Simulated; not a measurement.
Structure relaxation of ZrMoRh

Computed with DFT PBE, scalar-relativistic, plane waves, PAW.

The start puts ZrMoRh on the matlockite structure type (P4/nmm, No. 129), with Mo in place of Pb, Zr in place of Cl, Rh in place of F, at a guessed volume.

The final relaxation ran on this input, with the default PAW datasets:

```yaml
crystal:
  lattice:
    - [3.9527625543, 0.0, 0.0]
    - [0.0, 3.9527625543, 0.0]
    - [0.0, 0.0, 6.9810837685]
  atoms:
    - { symbol: Zr, position: [0.5, 0.0, 0.6591248251] }
    - { symbol: Zr, position: [0.0, 0.5, 0.3408751749] }
    - { symbol: Mo, position: [0.5, 0.0, 0.2439167667] }
    - { symbol: Mo, position: [0.0, 0.5, 0.7560832333] }
    - { symbol: Rh, position: [0.0, 0.0, 0.0] }
    - { symbol: Rh, position: [0.5, 0.5, 0.0] }
basis:
  ecutwfc: 420
kpoints:
  mp_grid: { grid: [10, 10, 6] }
hamiltonian:
  xc: pbe
scf:
  occupations: { method: gaussian, width: 0.1 }
output:
  forces: true
  stress: true
  eigenvalues: true
relax:
  adjacent_minimum: "off"
  f_tol: 0.01
  max_steps: 80
  cell: { stress_tol: 0.05 }
```

Launched as:

```bash
dft run input.yaml --threads 1 --pin off --max-ram 2560MiB --backend cpu --events-out ev --progress --plain --runs-dir out
```

It took 2.4 min on 1 thread of Arm Neoverse V1 (shared host), peak memory 0.63 GiB.

End of the output:

```
SCF converged after 8 iterations
Free energy (F): -31085.160300 eV
Harris-Foulkes:  -31085.160300 eV  (|F-HF|=7.28e-12)
Internal energy: -31085.121904 eV  (E = F + TS)
E sigma→0 (E₀):  -31085.141102 eV
Entropy (-TS):   -0.038396 eV (-6.399 meV/atom)
Fermi energy:    17.293665 eV
--- Per-component energies (eV) ---
  E_band       = -650.415680
  E_kinetic    = 2695.807730
  E_local      = -8217.635998  (includes V_loc(G=0)·N_el)
  E_nonlocal   = 1158.228900
  E_hartree    = 3050.958156
  E_xc         = -1133.365473
  E_vxc        = -1396.053801  (∫ρ·V_xc dr)
  E_paw        = -19485.522015  (= ΣΔE_a)
  E_vpaw       = -992.680754  (= ΣTr[D̂ρ^β])
  E_aug_tail   = 0.001930  (compensation charges beyond the density's cutoff)
  E_ewald      = -9153.595135
  E_smearing   = -0.038396  (= −TS)
  E_closure    = 0.000000  (closes the sum)
  Σ components = -31085.160300   (vs F -31085.160300, Δ=0.00e0)
--- Forces (eV/Å), atoms counted from 1 ---
  atom   1  Zr     0.00000000     0.00000000     0.00044997
  atom   2  Zr     0.00000000     0.00000000    -0.00044997
  atom   3  Mo     0.00000000     0.00000000     0.00247105
  atom   4  Mo     0.00000000     0.00000000    -0.00247105
  atom   5  Rh     0.00000000     0.00000000     0.00000000
  atom   6  Rh     0.00000000     0.00000000     0.00000000
  max |Σ_I F_I| component: 0.00e0 eV/Å
--- Stress (GPa, compression-positive) ---
       -0.006790       0.000000       0.000000
        0.000000      -0.006790       0.000000
        0.000000       0.000000       0.029697
  P = ⅓ Tr σ = 0.0054 GPa (0.054 kbar)
--- Relaxed structure (4 steps of the walk, 4 accepted, 1 SCFs on fresh bases) ---
  F+E_penalty+E_count = -31085.16029982 eV   max|allowed force component| = 2.471e-3 eV/Å   (the final SCF, on the basis selected at the relaxed cell)
  cell:  # Å, volume = 108.8567 Å³
    - [3.949177, 0.000000, 0.0]
    - [0.000000, 3.949177, 0.0]
    - [0.0, 0.0, 6.979788]
  atoms:
    - { symbol: Zr, position: [0.500000, 0.000000, 0.659843] }
    - { symbol: Zr, position: [0.000000, 0.500000, 0.340157] }
    - { symbol: Mo, position: [0.500000, 0.000000, 0.245156] }
    - { symbol: Mo, position: [0.000000, 0.500000, 0.754844] }
    - { symbol: Rh, position: [0.000000, 0.000000, 0.000000] }
    - { symbol: Rh, position: [0.500000, 0.500000, 0.000000] }
```

Total energies depend on the potentials used, so only differences within one code and one set of settings carry meaning.

The result has space group P4/nmm (No. 129). Zr has 5 Mo at 2.87–2.89 Å and 4 Rh at 3.09 Å (next Zr at 3.57 Å); Mo has 4 Rh at 2.61 Å and 5 Zr at 2.87–2.89 Å; around Rh lie 4 Mo at 2.61 Å, 4 Rh at 2.79 Å and 4 Zr at 3.09 Å.

Against the elements it lies at 0.06 eV/atom. The zero of energy is the elements' standard structures at the same level; no fitted shifts are applied.

For metals, differences of a few meV/atom aren't resolved.

A structure relaxed within its symmetry needn't be a true minimum.